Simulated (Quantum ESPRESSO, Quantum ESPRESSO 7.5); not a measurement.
# 2H-MoS2, 2 layers, AA' stacking against a metal electrode: a series in the charge of the slab

Wanted: a table for 2H-MoS2, 2 layers, AA' stacking against a metal electrode against the charge of the slab, and what can be fitted to it.

Main program and level: Quantum ESPRESSO 7.5; plane-wave DFT, PBE, GBRV ultrasoft pseudopotentials (geometry by pw.x at PBE-D3(BJ), GBRV ultrasoft).

## 1. The structure

The cell holds 6 atoms: 4 S and 2 Mo. Its edges and angles: a = 3.180 Å, b = 3.180 Å, c = 25.725 Å, α = 90.0°, β = 90.0°, γ = 120.0°. It derives from MoS2. Vacuum lies along c.

Set-up: The slab is relaxed neutral under PBE-D3(BJ), then held. ESM with bc3: vacuum below and a metal electrode about 6 Å above the top atoms. Fermi-Dirac smearing of 0.004 Ry and a dense mesh. Charges are set per cell from the starting area.

Members 2, 3, 4.5, 6, 7 and 8 took the same steps and show in the table alone.

## 2. Variable-cell relaxation of the reference

What the set-up leaves free in this member is relaxed.

File ref.relax.in:

```
&control
  prefix = 'ref.relax'
  outdir = './out'
  pseudo_dir = './pseudo'
  nstep = 80
  forc_conv_thr = 0.0004
  calculation = 'vc-relax'
  etot_conv_thr = 1e-06
/
&system
  ibrav = 0
  nat = 6
  ntyp = 2
  ecutwfc = 50
  ecutrho = 250
  vdw_corr = 'grimme-d3'
  dftd3_version = 4
  occupations = 'smearing'
  smearing = 'fd'
  degauss = 0.004
/
&electrons
  conv_thr = 1e-09
  mixing_beta = 0.4
  electron_maxstep = 120
  mixing_mode = 'plain'
/
&ions
/
&cell
  cell_dofree = '2Dxy'
  press_conv_thr = 0.3
/
ATOMIC_SPECIES
  S   32.0600  s_pbe_v1.4.uspp.F.UPF
  Mo  95.9500  mo_pbe_v1.uspp.F.UPF
CELL_PARAMETERS angstrom
  3.18000000000000 0.00000000000000 0.00000000000000
  -1.59000000000000 2.75396078403451 0.00000000000000
  0.00000000000000 0.00000000000000 25.72519547599916
ATOMIC_POSITIONS crystal
  S   0.333333333300 0.666666666700 0.310979172441
  Mo  0.000000000000 0.000000000000 0.374391668976
  S   0.333333333300 0.666666666700 0.437804165512
  S   0.000000000000 0.000000000000 0.562195834488
  Mo  0.333333333300 0.666666666700 0.625608331024
  S   0.000000000000 0.000000000000 0.689020827559
K_POINTS automatic
  12 12 1 0 0 0
```

Launch:

```sh
$ OMP_NUM_THREADS=1 mpirun -n 4 pw.x -nk 4 -in ref.relax.in > ref.relax.out
```

Output:

```text
Program PWSCF v.7.5 starts
[citation notice left out]

     Parallel version (MPI & OpenMP), running on       4 processor cores
     Number of MPI processes:                 4
     Threads/MPI process:                     1

     MPI processes distributed on     1 nodes
[...]
Current dimensions of program PWSCF are:
     Max number of different atomic species (ntypx) = 10
     Max number of k-points (npk) =  40000
     Max angular momentum in pseudopotentials (lmaxx) =  4
     Message from routine setup:
     using ibrav=0 with symmetry is DISCOURAGED, use correct ibrav instead

     K-points division:     npool     =       4
     Subspace diagonalization in iterative solution of the eigenvalue problem:
     a serial algorithm will be used

     G-vector sticks info
     --------------------
     sticks:   dense  smooth     PW     G-vecs:    dense   smooth      PW
     Sum         625     499    151               101189    72765   12127

     Using Slab Decomposition

     bravais-lattice index     =            0
     lattice parameter (alat)  =       6.0093  a.u.
     unit-cell volume          =    1520.3380 (a.u.)^3
     number of atoms/cell      =            6
     number of atomic types    =            2
     number of electrons       =        52.00
     number of Kohn-Sham states=           31
     kinetic-energy cutoff     =      50.0000  Ry
     charge density cutoff     =     250.0000  Ry
     scf convergence threshold =      1.0E-09
     mixing beta               =       0.4000
     number of iterations used =            8  plain     mixing
     energy convergence thresh.=      1.0E-06
     force convergence thresh. =      4.0E-04
     press convergence thresh. =      3.0E-01
     Exchange-correlation= SLA  PW   PBE  PBE
                           (   1   4   3   4   0   0   0)
     nstep                     =           80

     celldm(1)=   6.009329  celldm(2)=   0.000000  celldm(3)=   0.000000
     celldm(4)=   0.000000  celldm(5)=   0.000000  celldm(6)=   0.000000

     crystal axes: (cart. coord. in units of alat)
               a(1) = (   1.000000   0.000000   0.000000 )
               a(2) = (  -0.500000   0.866025   0.000000 )
               a(3) = (   0.000000   0.000000   8.089684 )

     reciprocal axes: (cart. coord. in units 2 pi/alat)
               b(1) = (  1.000000  0.577350 -0.000000 )
               b(2) = (  0.000000  1.154701  0.000000 )
               b(3) = (  0.000000 -0.000000  0.123614 )

     PseudoPot. # 1 for S  read from file:
     ./pseudo/s_pbe_v1.4.uspp.F.UPF
     Pseudo is Ultrasoft + core correction, Zval =  6.0
     Generated by new atomic code, or converted to UPF format
     Using radial grid of  907 points,  6 beta functions with:
                l(1) =   0
                l(2) =   0
                l(3) =   1
                l(4) =   1
                l(5) =   2
                l(6) =   2
     Q(r) pseudized with  8 coefficients,  rinner =    1.300   1.300   1.300
                                                       1.300   1.300

     PseudoPot. # 2 for Mo read from file:
     ./pseudo/mo_pbe_v1.uspp.F.UPF
     Pseudo is Ultrasoft + core correction, Zval = 14.0
     Generated by new atomic code, or converted to UPF format
     Using radial grid of  889 points,  6 beta functions with:
                l(1) =   0
                l(2) =   0
                l(3) =   1
                l(4) =   1
                l(5) =   2
                l(6) =   2
     Q(r) pseudized with  6 coefficients,  rinner =    1.000   1.000   1.000
                                                       1.000   1.000

     atomic species   valence    mass     pseudopotential
     S                 6.00    32.06000     S ( 1.00)
     Mo               14.00    95.95000     Mo( 1.00)

     12 Sym. Ops., with inversion, found ( 6 have fractional translation)

   Cartesian axes

     site n.     atom                  positions (alat units)
         1        S      tau(   1) = (  -0.0000000   0.5773503   2.5157233  )
         2        Mo     tau(   2) = (   0.0000000   0.0000000   3.0287103  )
         3        S      tau(   3) = (  -0.0000000   0.5773503   3.5416974  )
         4        S      tau(   4) = (   0.0000000   0.0000000   4.5479867  )
         5        Mo     tau(   5) = (  -0.0000000   0.5773503   5.0609738  )
         6        S      tau(   6) = (   0.0000000   0.0000000   5.5739608  )

     --------------------------------------------
     DFT-D3 Dispersion Correction (3-body terms):
     --------------------------------------------
       Reference C6 values for interpolation:

         atom   Coordination number   C6
         S          0.000           268.01
         S          0.995           261.99
         S          1.990           251.62
         Mo         0.000          1691.79
         Mo         1.942          1004.01
         Mo        11.056           674.22

       Values used:

         atom   Coordination number  R0_AB[au]  C6      C8
         S          3.607            3.128    251.62  12327.25
         Mo         9.922            3.547    674.22  77634.20
         S          3.661            3.128    251.62  12327.25
         S          3.661            3.128    251.62  12327.25
         Mo         9.922            3.547    674.22  77634.20
         S          3.607            3.128    251.62  12327.25

         Molecular C6 ( Ry / a.u.^6 ) =     13294.63

     number of k points=    19  Fermi-Dirac smearing, width (Ry)=  0.0040
                       cart. coord. in units 2pi/alat
        k(    1) = (   0.0000000   0.0000000   0.0000000), wk =   0.0138889
        k(    2) = (   0.0000000   0.0962250   0.0000000), wk =   0.0833333
        k(    3) = (   0.0000000   0.1924501   0.0000000), wk =   0.0833333
        k(    4) = (   0.0000000   0.2886751   0.0000000), wk =   0.0833333
        k(    5) = (   0.0000000   0.3849002   0.0000000), wk =   0.0833333
        k(    6) = (   0.0000000   0.4811252   0.0000000), wk =   0.0833333
        k(    7) = (   0.0000000  -0.5773503   0.0000000), wk =   0.0416667
        k(    8) = (   0.0833333   0.1443376   0.0000000), wk =   0.0833333
        k(    9) = (   0.0833333   0.2405626   0.0000000), wk =   0.1666667
        k(   10) = (   0.0833333   0.3367877   0.0000000), wk =   0.1666667
[...]
k(   19) = (   0.3333333   0.5773503   0.0000000), wk =   0.0277778

     Dense  grid:   101189 G-vectors     FFT dimensions: (  36,  36, 250)

     Smooth grid:    72765 G-vectors     FFT dimensions: (  27,  27, 225)

[...]
0.00000000   0.00000000  -0.00007823            0.00        0.00      -11.51

     Energy error            =      4.6E-03 Ry
     Gradient error          =      7.4E-03 Ry/Bohr
     Cell gradient error     =      1.1E+00 kbar

     number of scf cycles    =   3
     number of bfgs steps    =   2

     enthalpy           old  =    -375.6116071681 Ry
     enthalpy           new  =    -375.6162471926 Ry

     CASE: enthalpy          _new < enthalpy          _old

     new trust radius        =       0.0147344690 bohr
     new conv_thr            =       0.0000000002 Ry

     new unit-cell volume =   1487.94962 a.u.^3 (   220.49138 Ang^3 )
     density =      2.41100 g/cm^3

CELL_PARAMETERS (angstrom)
   3.145945209   0.000000000   0.000000000
  -1.572972605   2.724468470   0.000000000
   0.000000000   0.000000000  25.725195476

ATOMIC_POSITIONS (crystal)
S                0.3333333333        0.6666666667        0.3134071150
Mo              -0.0000000000       -0.0000000000        0.3744830432
S                0.3333333333        0.6666666667        0.4355531487
S               -0.0000000000       -0.0000000000        0.5644468513
Mo               0.3333333333        0.6666666667        0.6255169568
S               -0.0000000000        0.0000000000        0.6865928850

[...]
NEW-OLD atomic charge density approx. for the potential
     New effective cutoffs (rho, wfc):  255.28   51.08

     Check: negative core charge=   -0.000001

     negative rho (up, down):  2.777E-03 0.000E+00

     total cpu time spent up to now is      267.7 secs

     per-process dynamical memory:   118.8 Mb

[...]
!    total energy              =    -375.61642947 Ry
[...]
Total force =     0.003041     Total SCF correction =     0.000031
[...]
number of bfgs steps    =   3
[...]
new trust radius        =       0.0025880724 bohr
[...]
!    total energy              =    -375.61645388 Ry
[...]
Total force =     0.002889     Total SCF correction =     0.000025
[...]
number of bfgs steps    =   4
[...]
WARNING: bfgs curvature condition failed, Theta= 0.929
     new trust radius        =       0.0028468796 bohr
[...]
!    total energy              =    -375.61647763 Ry
[...]
Total force =     0.002837     Total SCF correction =     0.000023
[...]
number of bfgs steps    =   5
[...]
new trust radius        =       0.0042703194 bohr
[...]
!    total energy              =    -375.61727621 Ry
[...]
Total force =     0.003579     Total SCF correction =     0.000017
[...]
number of bfgs steps    =  14
[...]
new trust radius        =       0.0931206372 bohr
[...]
Self-consistent Calculation

     iteration #  1     ecut=    50.00 Ry     beta= 0.40
     Davidson diagonalization with overlap
     ethr =  1.00E-06,  avg # of iterations = 11.3

     negative rho (up, down):  2.923E-03 0.000E+00

     total cpu time spent up to now is     1240.6 secs

     total energy              =    -375.61667276 Ry
     estimated scf accuracy    <       0.00269259 Ry

[...]
iteration # 16     ecut=    50.00 Ry     beta= 0.40
[...]
negative rho (up, down):  2.923E-03 0.000E+00

[...]
End of self-consistent calculation

          k = 0.0000 0.0000 0.0000 (  9085 PWs)   bands (ev):

   -59.0031 -59.0031 -33.1490 -33.1490 -32.9248 -32.9248 -32.9248 -32.9248
   -12.3712 -12.2352 -11.0813 -10.8680  -4.0942  -3.5781  -0.7538  -0.7538
    -0.7473  -0.7473  -0.4658   0.3596   0.3596   0.3821   0.3821   0.5748
     1.6594   2.3259   4.6572   4.6572   4.6738   4.6738   4.8814

          k =-0.0000 0.0967 0.0000 (  9087 PWs)   bands (ev):

   -59.0004 -59.0004 -33.1437 -33.1437 -32.9518 -32.9518 -32.9309 -32.9309
   -12.2661 -12.1308 -11.0346 -10.8279  -3.9762  -3.4613  -0.9885  -0.9777
    -0.7622  -0.6459  -0.6366  -0.1836   0.1919   0.2168   0.5377   0.9293
     1.6389   2.1861   4.5344   4.5493   4.6426   4.6984   4.7386

          k =-0.0000 0.1934 0.0000 (  9084 PWs)   bands (ev):

   -58.9931 -58.9931 -33.1292 -33.1291 -33.0252 -33.0252 -32.9476 -32.9476
   -11.9667 -11.8342 -10.9017 -10.7144  -3.6750  -3.1756  -1.5379  -1.5008
    -1.2972  -0.8805  -0.3471  -0.3281  -0.2001  -0.1725   0.5891   0.9924
     1.4847   1.7271   4.1123   4.3307   4.4532   4.4690   4.5788

          k =-0.0000 0.2900 0.0000 (  9040 PWs)   bands (ev):

   -58.9830 -58.9830 -33.1241 -33.1241 -33.1092 -33.1092 -32.9704 -32.9704
   -11.5213 -11.3967 -10.7051 -10.5491  -3.4117  -3.0244  -2.0942  -1.9279
    -1.8336  -1.5659  -0.6436  -0.6092   0.0751   0.1064   0.3607   0.7023
     1.1001   1.1642   3.9019   4.2030   4.2757   4.3074   4.7284

          k =-0.0000 0.3867 0.0000 (  9076 PWs)   bands (ev):

   -58.9729 -58.9729 -33.2215 -33.2215 -33.0892 -33.0892 -32.9931 -32.9931
   -11.0167 -10.9089 -10.4854 -10.3710  -3.5502  -3.3441  -2.5465  -2.3261
    -2.1381  -1.8645  -1.0134  -0.9764   0.0745   0.3410   0.4877   0.5441
     0.8223   0.9472   4.0781   4.0791   4.1567   4.4146   5.1653

          k =-0.0000 0.4834 0.0000 (  9098 PWs)   bands (ev):

   -58.9655 -58.9655 -33.2919 -33.2919 -33.0745 -33.0745 -33.0096 -33.0096
   -10.5889 -10.5081 -10.3027 -10.2350  -3.8948  -3.7368  -2.9358  -2.7786
    -2.2981  -1.9892  -1.2534  -1.2148  -0.0824   0.1009   0.7668   0.8508
     0.9910   1.1141   4.1095   4.1503   4.4180   4.6242   5.4778

[...]
the Fermi energy is     2.9055 ev

!    total energy              =    -375.61758826 Ry
     estimated scf accuracy    <          7.3E-12 Ry
     smearing contrib. (-TS)   =      -0.00000005 Ry
     internal energy E=F+TS    =    -375.61758821 Ry

     The total energy is F=E-TS. E is the sum of the following terms:
     one-electron contribution =   -2908.22190503 Ry
     hartree contribution      =    1460.32572898 Ry
     xc contribution           =     -72.62241489 Ry
     ewald contribution        =    1145.05669476 Ry
     DFT-D3 Dispersion         =      -0.15569203 Ry

     convergence has been achieved in  16 iterations

     negative rho (up, down):  2.923E-03 0.000E+00

     Forces acting on atoms (cartesian axes, Ry/au):

     atom    1 type  1   force =    -0.00000000   -0.00000000   -0.00096847
     atom    2 type  2   force =    -0.00000000   -0.00000000    0.00049089
     atom    3 type  1   force =     0.00000000    0.00000000    0.00150434
     atom    4 type  1   force =     0.00000000    0.00000000   -0.00150434
     atom    5 type  2   force =     0.00000000   -0.00000000   -0.00049089
     atom    6 type  1   force =     0.00000000    0.00000000    0.00096847

     Total force =     0.002624     Total SCF correction =     0.000020

     Computing stress (Cartesian axis) and pressure

     negative rho (up, down):  2.923E-03 0.000E+00
          total   stress  (Ry/bohr**3)                   (kbar)     P=       -2.99
  -0.00003110   0.00000000   0.00000000           -4.57        0.00        0.00
   0.00000000  -0.00003110   0.00000000            0.00       -4.57        0.00
   0.00000000   0.00000000   0.00000126            0.00        0.00        0.19

     Energy error            =      3.1E-04 Ry
     Gradient error          =      1.5E-03 Ry/Bohr
     Cell gradient error     =      4.6E+00 kbar

     number of scf cycles    =  16
     number of bfgs steps    =  15

     enthalpy           old  =    -375.6172762145 Ry
     enthalpy           new  =    -375.6175882645 Ry

     CASE: enthalpy          _new < enthalpy          _old

     new trust radius        =       0.0812667187 bohr
     new conv_thr            =            3.8E-11 Ry
```

It took 30 min on 4 MPI ranks of Arm Neoverse N1, shared host; peak memory 0.94 GiB.

Step by step:

```tsv
step	energy less that of the first step (eV)	largest force (eV/Å)	volume (Å³)
1	0.0000	1.2647	225.29
2	-0.1341	0.7709	223.05
3	-0.1972	0.1898	220.83
4	-0.1997	0.0443	220.49
5	-0.2000	0.0378	220.64
6	-0.2004	0.0339	220.80
7	-0.2008	0.0301	221.04
8	-0.2012	0.0365	221.34
9	-0.2017	0.0446	221.73
10	-0.2021	0.0529	222.13
11	-0.2028	0.0587	222.47
12	-0.2036	0.0617	222.70
13	-0.2051	0.0639	222.93
14	-0.2076	0.0631	223.11
15	-0.2112	0.0575	223.19
16	-0.2155	0.0387	223.16
17	-0.2173	0.0243	222.65
18	-0.2184	0.0167	222.16
19	-0.2188	0.0005	221.52
20	-0.2188	0.0000	221.51
21	-0.2183	0.0014	221.51
```

```tsv
cell as run	before	after	change
a (Å)	3.180	3.153	-0.8 %
b (Å)	3.180	3.153	-0.8 %
```

The atoms that moved most (Å, along periodic axes as changes of fractional coordinates times the final cell, across vacuum about the mean position):

```tsv
atom	dx	dy	dz	length
S1	0.000	0.000	0.238	0.238
S6	0.000	0.000	-0.238	0.238
Mo2	0.000	0.000	0.173	0.173
Mo5	0.000	0.000	-0.173	0.173
S4	0.000	0.000	-0.107	0.107
S3	0.000	0.000	0.107	0.107
```

Final coordinates:

```cif
data_structure
_symmetry_space_group_name_H-M 'P 1'
_symmetry_Int_Tables_number 1
_cell_length_a 3.1532
_cell_length_b 3.1532
_cell_length_c 25.7252
_cell_angle_alpha 90.000
_cell_angle_beta 90.000
_cell_angle_gamma 120.000
_cell_volume 221.51
loop_
_atom_site_label
_atom_site_type_symbol
_atom_site_fract_x
_atom_site_fract_y
_atom_site_fract_z
_atom_site_occupancy
S1 S 0.33333 0.66667 0.32023 1
Mo2 Mo 0.00000 0.00000 0.38112 1
S3 S 0.33333 0.66667 0.44196 1
S4 S 0.00000 0.00000 0.55804 1
Mo5 Mo 0.33333 0.66667 0.61888 1
S6 S 0.00000 0.00000 0.67977 1
```

 The last row is no step: it is a fresh SCF in the final cell with a new plane-wave basis, +1 meV from the row before.

This step gave:

- free energy: -5110.5405 eV
- Fermi energy: 2.967 eV

(Continued in part 2 of 3.)

[Logs are printed without paths, hosts, clocks, repeated set-up lines and the standing remarks that a program may print on its own settings, such as how far it seeks lower states.]

[Hosts, paths, dates, database ids (printed as entryN), source tags and the programs' standing remarks are cut or masked in the printed files.]

[Maps of the electrostatic potential energy from the unnamed code leave out the sawtooth potential of an applied field or a dipole correction, so their vacuum need not be flat; planar profiles and work functions include it.]
